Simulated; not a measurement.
These are results of DFT PBE, scalar-relativistic, plane waves, PAW, not measurements. All cells share a 420 eV cutoff and Γ-centred k meshes spaced at most about 0.3 Å⁻¹ (about 0.25 or finer for metals, 2π included). Spin is collinear in cells that carry moments; the others ran without spin or lost their moments.

These are static total energies at zero pressure.

Problem. Order these relaxed structures of Ti₂TeAs₂ by energy, lowest first, with the energy over the lowest of them.
A.
(parallel moments up to 0.7 μB)
```
CELL_PARAMETERS angstrom
-2.57599 2.57599 4.53438
2.57599 -2.57599 4.53438
2.57599 2.57599 -4.53438
ATOMIC_POSITIONS crystal
Ti 0.50000 0.00000 0.50000
Ti 0.00000 0.50000 0.50000
Te 0.00000 0.00000 0.00000
As 0.36203 0.36203 0.00000
As 0.63797 0.63797 0.00000
```

B.
(no moments)
```
CELL_PARAMETERS angstrom
3.78758 0.00000 0.00000
-1.89379 3.28014 0.00000
0.00000 0.00000 8.78658
ATOMIC_POSITIONS crystal
Ti 0.66667 0.33333 0.80005
Ti 0.33333 0.66667 0.48160
Te 0.00000 0.00000 0.28232
As 0.00000 0.00000 0.63967
As 0.00000 0.00000 0.95795
```

C.
(no moments)
```
CELL_PARAMETERS angstrom
-2.37720 2.37720 4.46940
2.37720 -2.37720 4.46940
2.37720 2.37720 -4.46940
ATOMIC_POSITIONS crystal
Ti 0.75000 0.25000 0.50000
Ti 0.25000 0.75000 0.50000
Te 0.00000 0.00000 0.00000
As 0.64023 0.64023 0.00000
As 0.35977 0.35977 0.00000
```

Solution. B (0 meV/atom), C (76 meV/atom), A (524 meV/atom). Forms: B P3m1; C I4/mmm; A I4/mmm. Counting As or Te atoms around Ti (for each partner element, those within 1.25 times its shortest distance or 1.15 times the sum of covalent radii, where it is the nearest in units of that sum or under 1.3; a plus sign parts groups by distance over the sum of covalent radii): B has Ti 6; C has Ti 4+4; A has Ti 2+4. C holds As–As pairs (shortest 2.51 Å); A holds As–As pairs (shortest 2.50 Å) (bonds between like non-metal atoms; other contacts aren't counted). All come from invented guesses. The lowest form computed isn't among them: it has space group R3m (No. 160), 21.0 Å³/atom and lies 59 meV/atom below the best shown.

Weakly bound directions are ill-defined at this level, which has no dispersion term (I4/mmm at 24.1 Å³/atom), and this can change margins and order among such cells. Spin–orbit coupling, which can matter for Te, is left out. Another magnetic order may lie lower. Cells relaxed within their symmetry can be saddle points. Some candidate types were left out of the draw beforehand, so a known form may be missing.
